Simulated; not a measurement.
# Orderings of ScAl3N4 on the wurtzite lattice

Computed with DFT PBE, scalar-relativistic, plane waves, PAW. All cells share a 420 eV cutoff and Γ-centred k meshes spaced about 0.3 Å⁻¹ or finer (0.25 for metals, 2π included). No spin polarisation.

These are static total energies at zero pressure. Each row is a relaxed arrangement of Sc and Al on shared sites of the wurtzite type. The column n gives the unlike atoms among the 12 nearest shared sites, averaged over those sites; energies count from the lowest row.

| row | space group | source | atoms | n (of 12) | V (Å³/atom) | gap on mesh (eV) | ΔE (meV/atom) |
| --- | --- | --- | --- | --- | --- | --- | --- |
| 1 | Cm (No. 8) | invented | 8 | 5.00 | 11.57 | 3.58 | 38.4 |
| 2 | P6_3mc (No. 186) | invented | 16 | 6.00 | 11.54 | 3.69 | ? |
| 3 | Pmn2_1 (No. 31) | invented | 16 | 6.00 | 11.51 | 3.68 | 0.0 |

The cell of row 2:

```cif
data_structure
_symmetry_space_group_name_H-M 'P6_3mc'
_symmetry_Int_Tables_number 186
_cell_length_a 6.4849
_cell_length_b 6.4849
_cell_length_c 5.0697
_cell_angle_alpha 90.000
_cell_angle_beta 90.000
_cell_angle_gamma 120.000
_cell_volume 184.64
loop_
_atom_site_label
_atom_site_type_symbol
_atom_site_symmetry_multiplicity
_atom_site_Wyckoff_symbol
_atom_site_fract_x
_atom_site_fract_y
_atom_site_fract_z
_atom_site_occupancy
Sc1 Sc 2 b 0.66667 0.33333 0.98623 1
Al1 Al 6 c 0.83758 0.67516 0.49910 1
N1 N 6 c 0.84328 0.68656 0.87470 1
N2 N 2 b 0.66667 0.33333 0.41238 1
```

**Question.** Estimate the missing energy, and say where the row ranks.

**Answer.** 13.0 meV/atom, above row 3 and below row 1. The energy falls with n on the whole, though n alone doesn't fix it. Rows 2 and 3 share n and still differ by 13.0 meV/atom, so farther pairs, strain or a change of electronic state count too. Row 2: Sc is surrounded by 4 N at 2.06–2.16 Å, 1 N at 2.91 Å and 12 Al at 3.13–3.24 Å; Al is surrounded by 4 N at 1.90–1.97 Å, 6 Al at 3.12–3.16 Å, 4 Sc at 3.13–3.24 Å and 1 N at 3.17 Å; N on a site of symmetry m has 3 Al at 1.90–1.91 Å and 1 Sc at 2.06 Å; around N on a site of symmetry 3m lie 3 Al at 1.97 Å and 1 Sc at 2.16 Å.

Kohn–Sham gaps at this level usually fall short of measured ones. The best arrangement computed on the zinc blende type lies 54 meV/atom higher than the lowest row. Only small cells were tried; in real samples the shared sites are often disordered. Some types were kept out of the candidates beforehand, so the set may lack a known form.

Wall time of the runs, where recorded: PBE cell relaxation (12 runs, 8 to 16 atoms), 4.3 to 71 s each on one thread; PBE phonon run, 4.6 min on 3 threads. They ran on Intel Xeon 6975P-C (Granite Rapids). Launch command of the longest: `dft run input.yaml --threads 3 --pin off --max-ram 7680MiB --backend cpu --events-out ev --progress --plain --runs-dir out`. The times give a sense of scale, and aren't a controlled comparison. The hosts were shared, so the times are rough. The program was a development build.
